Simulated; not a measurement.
Computed with DFT PBE, scalar-relativistic, plane waves, PAW. All cells share a 420 eV cutoff and Γ-centred k meshes spaced about 0.3 Å⁻¹ or finer (0.25 for metals, 2π included). No spin polarisation.

These are static total energies at zero pressure.

Two forms of CsSi₄Sb₂ were relaxed alike.

A.

Space group Fmmm (No. 69). a = 7.642 Å, b = 9.392 Å, c = 11.101 Å, α = 90.00°, β = 90.00°, γ = 90.00°
| atom | site | symmetry | x | y | z |
| --- | --- | --- | --- | --- | --- |
| Cs | 4a | mmm | 0.0000 | 0.0000 | 0.0000 |
| Si | 16m | m.. | 0.5000 | 0.1243 | 0.1077 |
| Sb | 8f | 222 | 0.7500 | 0.2500 | 0.2500 |

B.

Space group I-4 (No. 82). a = 5.598 Å, b = 5.598 Å, c = 11.955 Å, α = 90.00°, β = 90.00°, γ = 90.00°
```csv
atom,site,symmetry,x,y,z
Cs,2a,-4..,0.0000,0.0000,0.0000
Si,8g,1,0.0581,0.7842,0.2887
Sb,2d,-4..,0.5000,0.0000,0.2500
Sb,2b,-4..,0.5000,0.5000,0.0000
```

**Question.** Which form is favoured at zero pressure, and by what margin per atom?

**Answer.** A is lower, by 84 meV/atom. A has space group Fmmm (No. 69), 28.5 Å³/atom and no gap on its mesh; B has space group I-4 (No. 82), 26.8 Å³/atom and no gap. Counting Cs or Si atoms around Sb (for each partner element, those within 1.25 times its shortest distance or 1.15 times the sum of covalent radii, where it is the nearest in units of that sum or under 1.3; a plus sign parts groups by distance over the sum of covalent radii; a slash parts the counts of unlike sites), A has Sb 8 and B has Sb 8/8+4. A holds Si–Si units of three or more atoms (shortest 2.34 Å); B holds Si–Si nets (shortest 2.48 Å). The lower one is the more open, so pressure narrows the difference. Even the lower one lies +0.15 eV/atom against the reference forms of the elements (uncorrected), so neither is stable at this level. Both come from trial cells of a structure search.

These runs have no spin–orbit coupling, which can matter for Sb. With atoms moved at random, A came back. B had no clear such test and can be a saddle point.

Wall time of the runs, where recorded: PBE phonon run, 4.5 min on 3 threads; PBE cell relaxation (2 runs, 7 atoms), 3.1 to 7.7 min each on one thread. They ran on Arm Neoverse V2. Launch command of the longest: `dft run input.yaml --threads 1 --pin off --max-ram 2560MiB --backend cpu --events-out ev --progress --plain --runs-dir out`. The times give a sense of scale, and aren't a controlled comparison. The hosts were shared, and the program was a development build.
